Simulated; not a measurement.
Level of theory: DFT PBE, scalar-relativistic, plane waves, PAW. All cells share a 420 eV cutoff and Γ-centred k meshes spaced about 0.3 Å⁻¹ or finer (0.25 for metals, 2π included). No spin polarisation in the final relaxations.

Temperature and zero-point effects are left out. All come from trial cells, and lower structures may exist.

Task: Order these relaxed structures of SnBi₄Te by energy, lowest first, with the energy over the lowest of them.
A.

```cif
data_structure
_symmetry_space_group_name_H-M 'P4/nmm:1'
_symmetry_Int_Tables_number 129
_cell_length_a 4.5785
_cell_length_b 4.5785
_cell_length_c 19.9400
_cell_angle_alpha 90.000
_cell_angle_beta 90.000
_cell_angle_gamma 90.000
_cell_volume 418.00
loop_
_atom_site_label
_atom_site_type_symbol
_atom_site_symmetry_multiplicity
_atom_site_Wyckoff_symbol
_atom_site_fract_x
_atom_site_fract_y
_atom_site_fract_z
_atom_site_occupancy
Sn1 Sn 2 c 0.00000 0.50000 0.92846 1
Bi1 Bi 2 c 0.00000 0.50000 0.60322 1
Bi2 Bi 2 c 0.00000 0.50000 0.42542 1
Bi3 Bi 2 c 0.00000 0.50000 0.26854 1
Bi4 Bi 2 c 0.00000 0.50000 0.75906 1
Te1 Te 2 c 0.00000 0.50000 0.07976 1
```

B.

```cif
data_structure
_symmetry_space_group_name_H-M 'P3m1'
_symmetry_Int_Tables_number 156
_cell_length_a 4.5390
_cell_length_b 4.5390
_cell_length_c 12.1118
_cell_angle_alpha 90.000
_cell_angle_beta 90.000
_cell_angle_gamma 120.000
_cell_volume 216.10
loop_
_atom_site_label
_atom_site_type_symbol
_atom_site_symmetry_multiplicity
_atom_site_Wyckoff_symbol
_atom_site_fract_x
_atom_site_fract_y
_atom_site_fract_z
_atom_site_occupancy
Sn1 Sn 1 b 0.33333 0.66667 0.43020 1
Bi1 Bi 1 a 0.00000 0.00000 0.76516 1
Bi2 Bi 1 b 0.33333 0.66667 0.90101 1
Bi3 Bi 1 c 0.66667 0.33333 0.10553 1
Bi4 Bi 1 a 0.00000 0.00000 0.24135 1
Te1 Te 1 c 0.66667 0.33333 0.55674 1
```

C.

```cif
data_structure
_symmetry_space_group_name_H-M 'P-3m1'
_symmetry_Int_Tables_number 164
_cell_length_a 4.5907
_cell_length_b 4.5907
_cell_length_c 11.2434
_cell_angle_alpha 90.000
_cell_angle_beta 90.000
_cell_angle_gamma 120.000
_cell_volume 205.20
loop_
_atom_site_label
_atom_site_type_symbol
_atom_site_symmetry_multiplicity
_atom_site_Wyckoff_symbol
_atom_site_fract_x
_atom_site_fract_y
_atom_site_fract_z
_atom_site_occupancy
Sn1 Sn 1 a 0.00000 0.00000 0.00000 1
Bi1 Bi 2 d 0.66667 0.33333 0.32681 1
Bi2 Bi 2 d 0.66667 0.33333 0.83463 1
Te1 Te 1 b 0.00000 0.00000 0.50000 1
```

D.

```cif
data_structure
_symmetry_space_group_name_H-M 'P4/mmm'
_symmetry_Int_Tables_number 123
_cell_length_a 4.6099
_cell_length_b 4.6099
_cell_length_c 9.6778
_cell_angle_alpha 90.000
_cell_angle_beta 90.000
_cell_angle_gamma 90.000
_cell_volume 205.66
loop_
_atom_site_label
_atom_site_type_symbol
_atom_site_symmetry_multiplicity
_atom_site_Wyckoff_symbol
_atom_site_fract_x
_atom_site_fract_y
_atom_site_fract_z
_atom_site_occupancy
Sn1 Sn 1 a 0.00000 0.00000 0.00000 1
Bi1 Bi 2 h 0.50000 0.50000 0.66933 1
Bi2 Bi 2 g 0.00000 0.00000 0.67318 1
Te1 Te 1 c 0.50000 0.50000 0.00000 1
```

Result: B (0 meV/atom), A (31 meV/atom), D (44 meV/atom), C (59 meV/atom). Forms: B P3m1; A P4/nmm; D P4/mmm; C P-3m1. Counting Bi or Sn atoms around Te (for each partner element, those within 1.25 times its shortest distance or 1.15 times the sum of covalent radii, where it is the nearest in units of that sum or under 1.3; a plus sign parts groups by distance over the sum of covalent radii): B has Te 3+3; A has Te 5; D has Te 6; C has Te 6.

For metals, differences of a few meV/atom aren't resolved. These runs have no spin–orbit coupling, which can matter for Bi and Te. Cells relaxed within their symmetry can be saddle points. Some candidate types were left out of the draw beforehand, so a known form may be missing.

Run times: 8 of the runs behind this (PBE cell relaxation; inputs of 6 to 12 atoms) needed 33 s to 9.7 min of wall time each (median 2.7 min), on 1 to 4 threads of Intel Xeon Platinum 8259CL (Skylake/Cascade Lake). Launch command of the longest: `dft run input.yaml --threads 1 --pin off --max-ram 2560MiB --backend cpu --events-out ev --progress --plain --runs-dir out`. The hosts were shared, so the times are rough. The program was a development build.
